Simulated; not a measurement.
Structure: B3SbN2, ordered on the zincblende lattice (P3m1) with 6 atoms a cell (it has left that coordination), at its r2SCAN minimum. The symmetry is P3m1 (No. 156, trigonal); conventional cell a = 2.708 Å, c = 9.801 Å, 10.37 Å³ an atom. N is surrounded by 4 B at 1.51–1.65 Å; N is surrounded by 4 B at 1.56–1.64 Å; Sb is surrounded by 1 B at 2.38 Å and 6 Sb at 2.71 Å; B is surrounded by 4 N at 1.56–1.65 Å; B is surrounded by 3 N at 1.64 Å and 1 Sb at 2.38 Å; B is surrounded by 1 N at 1.51 Å.

```cif
data_structure
_symmetry_space_group_name_H-M 'P3m1'
_symmetry_Int_Tables_number 156
_cell_length_a 2.7079
_cell_length_b 2.7079
_cell_length_c 9.8006
_cell_angle_alpha 90.000
_cell_angle_beta 90.000
_cell_angle_gamma 120.000
_cell_volume 62.24
loop_
_atom_site_label
_atom_site_type_symbol
_atom_site_symmetry_multiplicity
_atom_site_Wyckoff_symbol
_atom_site_fract_x
_atom_site_fract_y
_atom_site_fract_z
_atom_site_occupancy
N1 N 1 a 0.00000 0.00000 0.06233 1
N2 N 1 b 0.33333 0.66667 0.27387 1
Sb1 Sb 1 c 0.66667 0.33333 0.56674 1
B1 B 1 b 0.33333 0.66667 0.11484 1
B2 B 1 c 0.66667 0.33333 0.32366 1
B3 B 1 a 0.00000 0.00000 0.90855 1
```

The questions ask for values computed with a plane-wave code on this geometry. The calculation is non-magnetic, and the structure need not be a phase that has been made.

Problem. What gap does PBE give, and where are the band edges?

Solution. With PBE the bands overlap by 3.87 eV (counted from 1, band 17 peaks at Γ and band 18 bottoms out at H–A (0.25 of the way from H)): no gap.

Problem. Estimate the gap with PBE+SOC on 12×12×4.

Solution. PBE+SOC gives no gap: the lowest nominally empty band dips 3.87 eV below the top of the last filled one (its bottom at H–A (0.25 of the way from H), the top at Γ), so the cell is a metal or semimetal at this level.

Problem. What does r2SCAN give for the gap (12×12×4 mesh)?

Solution. r2SCAN gives no gap: the lowest nominally empty band dips 4.14 eV below the top of the last filled one (its bottom at H–A (0.25 of the way from H), the top at Γ), so the cell is a metal or semimetal at this level.

Only the levels marked +SOC include spin-orbit coupling.

Where an edge lies off the special points, it is a point of the mesh or the k point where a search put PBE's edge or least direct gap, reused for the other functionals, whose own edges may lie a little apart; PBE's own value is read along its path and can be a few hundredths of an eV high.

Time and hardware: 5 timed runs behind this (inputs of 6 atoms) took 4.5 to 37 s of wall time each (median 22 s), on 4 threads of AMD EPYC 9B45 (Zen 5) or Arm Neoverse V2. Of these: PBE band structure, 4.5 s; r2SCAN single point, 7.8 s; PBE relaxation, 22 s; r2SCAN relaxation, 37 s. Launch command: `dft run input.yaml --threads 4 --pin off --max-ram 6451MiB --backend cpu --events-out ev --progress --plain --runs-dir out`. The times give a sense of scale, and aren't a controlled comparison. The hosts were shared, and the program was a development build.
